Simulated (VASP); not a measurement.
# InGaAs2 (Cm) in VASP: settings compared

One crystal, InGaAs2, is run at these levels: PBEsol, LDA; tasks: relaxation of cell and atoms.

All numbers are computed with VASP 6.6.1; they aren't measurements. Logs are shortened: lines on timing, memory, paths and dates and some standing lists are left out, and cuts for length are marked.

### Step 1. The structure

The structure is monoclinic, space group Cm (No. 8). The conventional cell has a = 13.904 Å, b = 4.192 Å, c = 7.261 Å, α = 90.00°, β = 100.02°, γ = 90.00°. Around In (site symmetry m) lie 4 As at 2.57 Å. In (site symmetry m) has 4 As at 2.57 Å as nearest neighbours. Around Ga (site symmetry m) lie 4 As at 2.57 Å. Ga (site symmetry m) has 4 As at 2.57 Å as nearest neighbours. Around As (site symmetry m) lie 3 In at 2.57 Å and 1 Ga at 2.57 Å. As (site symmetry m) is surrounded by 2 In at 2.57 Å and 2 Ga at 2.57 Å. Around As (site symmetry m) lie 3 Ga at 2.57 Å and 1 In at 2.57 Å. As (site symmetry m) has 2 Ga at 2.57 Å and 2 In at 2.57 Å as nearest neighbours.

The cell comes from a database or a generator and needn't be the stable form of this composition.

### Step 2. Relaxation of cell and atoms, PBEsol

INCAR reads:

```
PREC = Accurate
ENCUT = 200
EDIFF = 1E-7
ISMEAR = 0
SIGMA = 0.02
LREAL = F
LASPH = T
NELM = 80
ALGO = Fast
ISIF = 3
LWAVE = F
LCHARG = F
GGA = PS
IBRION = 2
NSW = 60
EDIFFG = -0.01
KPAR = 8
```

KPOINTS reads:

```
regular mesh
0
Gamma
  5 5 4
```

POSCAR reads:

```
InGaAs2
1.0
   -2.9643263600     -5.9286527100      2.9643263600
    2.9643263600      2.9643263600      5.9286527100
   -5.9286527100      5.9286527100      0.0000000000
In Ga As
4 4 8
Direct
    0.0000000000      0.0000000000      0.0000000000
    0.0000000000      0.0000000000      0.5000000000
    0.5000000000      0.2500000000      0.3750000000
    0.5000000000      0.2500000000      0.8750000000
    0.0000000000      0.5000000000      0.2500000000
    0.5000000000      0.7500000000      0.1250000000
    0.0000000000      0.5000000000      0.7500000000
    0.5000000000      0.7500000000      0.6250000000
    0.1250000000      0.1875000000      0.2812500000
    0.6250000000      0.4375000000      0.1562500000
    0.1250000000      0.6875000000      0.0312500000
    0.1250000000      0.1875000000      0.7812500000
    0.6250000000      0.4375000000      0.6562500000
    0.1250000000      0.6875000000      0.5312500000
    0.6250000000      0.9375000000      0.4062500000
    0.6250000000      0.9375000000      0.9062500000
```

Potentials or basis: VASP PAW PBE potentials, release 64 (In_d, Ga_d, As).

The run is started by

```console
cat potpaw_PBE.64/In_d/POTCAR potpaw_PBE.64/Ga_d/POTCAR potpaw_PBE.64/As/POTCAR > POTCAR
mpirun -np 8 vasp_std > vasp.out
```

OUTCAR:

```text
PREC = Accurate
   ENCUT = 200
   EDIFF = 1E-7
   ISMEAR = 0
   LREAL = F
   LASPH = T
   NELM = 80
   ISIF = 3
   GGA = PS
   IBRION = 2
   NSW = 60
   EDIFFG = -0.01

 ion  position               nearest neighbor table
   1  0.000  0.000  0.000-  12 2.57   9 2.57  11 2.57  16 2.57
   2  0.000  0.000  0.500-   9 2.57  12 2.57  14 2.57  15 2.57
   3  0.500  0.250  0.375-  10 2.57  13 2.57   9 2.57  15 2.57
   4  0.500  0.250  0.875-  13 2.57  10 2.57  12 2.57  16 2.57
   5  0.000  0.500  0.250-  11 2.57  14 2.57   9 2.57  10 2.57
   6  0.500  0.750  0.125-  16 2.57  15 2.57  10 2.57  11 2.57
[... 8 lines left out ...]
  15  0.625  0.938  0.406-   8 2.57   6 2.57   2 2.57   3 2.57
  16  0.625  0.938  0.906-   6 2.57   8 2.57   1 2.57   4 2.57

  LATTYP: Found a triclinic cell.
 ALAT       =     8.3843810691
 B/A-ratio  =     2.1794494727
 C/A-ratio  =     2.5000000008
 COS(alpha) =     0.0229415724
 COS(beta)  =     0.5999999995
 COS(gamma) =     0.8029550684

  Lattice vectors:

 A1 = (   5.9286527100,  -5.9286527100,   0.0000000000)
 A2 = (  17.7859581400,  -2.9643263500,   2.9643263500)
 A3 = (  -2.9643263700, -20.7502844900,   0.0000000100)

Analysis of symmetry for initial positions (statically):
=====================================================================
 Subroutine PRICEL returns following result:

  LATTYP: Found a base centered monoclinic cell.
 ALAT       =    13.9039230634
 B/A-ratio  =     0.3015113443
 C/A-ratio  =     0.5222329678
 COS(beta)  =    -0.1740776563

  Lattice vectors:

 A1 = (  -5.9286527150,  -2.9643263550,   2.9643263600)
 A2 = (  -2.9643263600,  -5.9286527100,   2.9643263600)
 A3 = (   2.9643263600,   2.9643263600,   5.9286527100)

   2 primitive cells build up your supercell.

 Routine SETGRP: Setting up the symmetry group for a
 triclinic supercell.

 Subroutine GETGRP returns: Found  1 space group operations
 (whereof  1 operations were pure point group operations)
 out of a pool of  2 trial point group operations.

The static configuration has the point symmetry C_1 .

Analysis of symmetry for dynamics (positions and initial velocities):
=====================================================================
 Subroutine PRICEL returns following result:

  LATTYP: Found a base centered monoclinic cell.
 ALAT       =    13.9039230634
 B/A-ratio  =     0.3015113443
 C/A-ratio  =     0.5222329678
[... 137 lines left out ...]
   POTIM  = 0.5000    time-step for ionic-motion
   TEBEG  =    0.0;   TEEND  =   0.0 temperature during run
   PSTRESS=    0.0 pullay stress
   NELECT =     144.0000    total number of electrons
   NUPDOWN=      -1.0000    fix difference up-down
   EMIN   =  10.00;   EMAX   =-10.00  energy-range for DOS
   EFERMI =   0.00;   METHOD = LEGACY
   ISMEAR =     0;   SIGMA  =   0.02  broadening in eV -4-tet -1-fermi 0-gaus
   EFERMI_NEDOS =   21; number of points for ismear=-14 and -15
   IALGO  =     68    algorithm
   IMIX   =      4    mixing-type and parameters
     AMIX     =   0.40;   BMIX     =  1.00
     AMIX_MAG =   1.60;   BMIX_MAG =  1.00
  volume/ion in A,a.u.               =      26.05       175.78
  Fermi-wavevector in a.u.,A,eV,Ry     =   1.148761  2.170843 17.954951  1.319652
  Thomas-Fermi vector in A             =   2.285434
   LORBIT       =      0    0 simple, 1 ext, 2 COOP (PROOUT), +10 PAW based schemes
   GGA     = PS    functional components
   LHFCALC =     F    Hartree Fock is set to
   AEXX    =    0.0000 exact exchange contribution
   IVDW    =     0    specifies the selected vdW correction
   LEPSILON=     F    determine dielectric tensor
   LRPA    =     F    only Hartree local field effects (RPA)
 conjugate gradient relaxation of ions
 non-spin polarized calculation
 RMM-DIIS sequential band-by-band and
 Gauss-broadening in eV      SIGMA  =   0.02
  energy-cutoff  :      200.00
  volume of cell :      416.77
 maximum number of plane-waves:      2689
 NGX is ok and might be reduce to    36
   NGX = 17   NGY = 17   NGZ = 19

--------------------------------------- Ionic step        1  -------------------------------------------

 number of electron     144.0000029 magnetization

 Free energy of the ion-electron system (eV)
  ---------------------------------------------------
  ext. energy  EPLUGINS =         0.00000000
  ---------------------------------------------------
  free energy    TOTEN  =       -67.20836149 eV

  energy without entropy =      -67.20805664  energy(sigma->0) =      -67.20820907

 E-fermi :   3.7815     XC(G=0):  -9.3466

 val. band max:        3.7783694658   @ k =   0.0000   0.0000   0.0000
 cond. band min:       4.4936320745   @ k =   0.4000   0.0000   0.0000
 fundamental gap:      0.7152626087
 Fermi energy:         3.7815138348
[... 2086 lines left out ...]
     83       7.4589      0.00000
     84       7.6957      0.00000

 [... further k-points ...]

 [bands above 84 left out]

------------------------ aborting loop because EDIFF is reached ----------------------------------------

  FORCE on cell =-STRESS in cart. coord.  units (eV):
  Direction    XX          YY          ZZ          XY          YZ          ZX
  --------------------------------------------------------------------------------------
  -------------------------------------------------------------------------------------
  Total      -48.1984006    -48.1816948    -48.4751832     -0.0831679     -0.0199603     -0.0020440
  in kB     -185.2870984   -185.2228769   -186.3511224     -0.3197189     -0.0767327     -0.0078576
  external PRESSURE =    -185.6203659 kB  Pullay stress =       0.0000000 kB
[... 2133 lines left out ...]
     83      14.8699      0.00000
     84     150.6422      0.00000

 [... further k-points ...]

 [bands above 84 left out]

------------------------ aborting loop EDIFF was not reached (unconverged)  ----------------------------

  FORCE on cell =-STRESS in cart. coord.  units (eV):
  Direction    XX          YY          ZZ          XY          YZ          ZX
  --------------------------------------------------------------------------------------
  -------------------------------------------------------------------------------------
  Total      137.2792325    137.7258546    130.9577433     -5.6467670     -0.4125162     -0.2157453
  in kB      846.0867635    848.8394088    807.1258206    -34.8024585     -2.5424424     -1.3296934
  external PRESSURE =     834.0173310 kB  Pullay stress =       0.0000000 kB
[... 37 lines left out ...]
--------------------------------------- Ionic step        3  -------------------------------------------

 number of electron     143.9999923 magnetization

------------------------ aborting loop EDIFF was not reached (unconverged)  ----------------------------

  FORCE on cell =-STRESS in cart. coord.  units (eV):
  Direction    XX          YY          ZZ          XY          YZ          ZX
  --------------------------------------------------------------------------------------
  -------------------------------------------------------------------------------------
  Total        1.1252631      1.2402213     -0.4736431     -0.8322196     -0.0101397     -0.1977722
  in kB        4.8803371      5.3789184     -2.0542202     -3.6093891     -0.0439766     -0.8577505
  external PRESSURE =       2.7350117 kB  Pullay stress =       0.0000000 kB
[... 1073 lines left out ...]
     71       4.1776      2.00000
     72       4.8646      2.00000
```

It took 54 min on 8 MPI ranks of Intel Xeon Platinum 8488C (Sapphire Rapids), shared host; peak memory 0.5 GiB.

The run converged, but a check on its numbers failed (symmetry, net force, bounds or a known fault of this set-up), so they aren't taken as properties of the crystal.

Caveat: the cutoff lies under the usual one of these potentials, so the numbers hold a large basis-set error; the PAW data sets were made with another functional, which shifts forces and pressure a little; spin-orbit coupling is left out, which moves the levels of the heavy elements; an odd mesh through Γ misses points on the zone boundary, where band edges often lie.

### Step 3. Relaxation of cell and atoms, LDA

INCAR reads:

```
ALGO = Normal ; EDIFF = 1E-7
EDIFFG = -0.02 ; ENCUT = 300
GGA = CA ; IBRION = 2
ISIF = 3 ; ISMEAR = 0
KPAR = 4 ; LASPH = T
LCHARG = F ; LREAL = F
LWAVE = F ; NELM = 100
NSW = 40 ; PREC = Accurate
SIGMA = 0.02
```

KPOINTS reads:

```
k-points
0
Gamma
  3 3 2
```

POSCAR is that of step 2.

Potentials or basis: VASP PAW LDA potentials, release 64 (In_d, Ga_d, As).

The run is started by

```console
cat potpaw_LDA.64/In_d/POTCAR potpaw_LDA.64/Ga_d/POTCAR potpaw_LDA.64/As/POTCAR > POTCAR
mpirun -np 8 vasp_std > vasp.out
```

Wall time 6.5 min (8 MPI ranks of Intel Xeon Platinum 8259CL at 2.50GHz (Skylake/Cascade Lake), shared host); peak memory 0.27 GiB.

The run converged, but some of its settings lie outside the range that counts as converged, so its numbers aren't taken as properties of the crystal.

Results:

* Free energy: -74.2317 eV
* Relaxed volume: 24.64 Å³/atom
* Relaxed cell: a = 7.120 Å, b = 7.120 Å, c = 8.257 Å, α = 89.97°, β = 106.88°, γ = 99.76°
* Space group after relaxing (to 0.05 Å): Cm (No. 8)
* Energy gained by relaxing: 54.4 meV/atom
* Ionic steps: 14
* Largest force after relaxing: 0.018 eV/Å
* Band gap on the k mesh: 0.02 eV

Caveat: the cutoff is under 1.25 times the usual one of these potentials, so pressure, stress and relaxed cells hold a basis-set (Pulay) error; spin-orbit coupling is left out, which moves the levels of the heavy elements.

(Continued in part 2 of 2.)
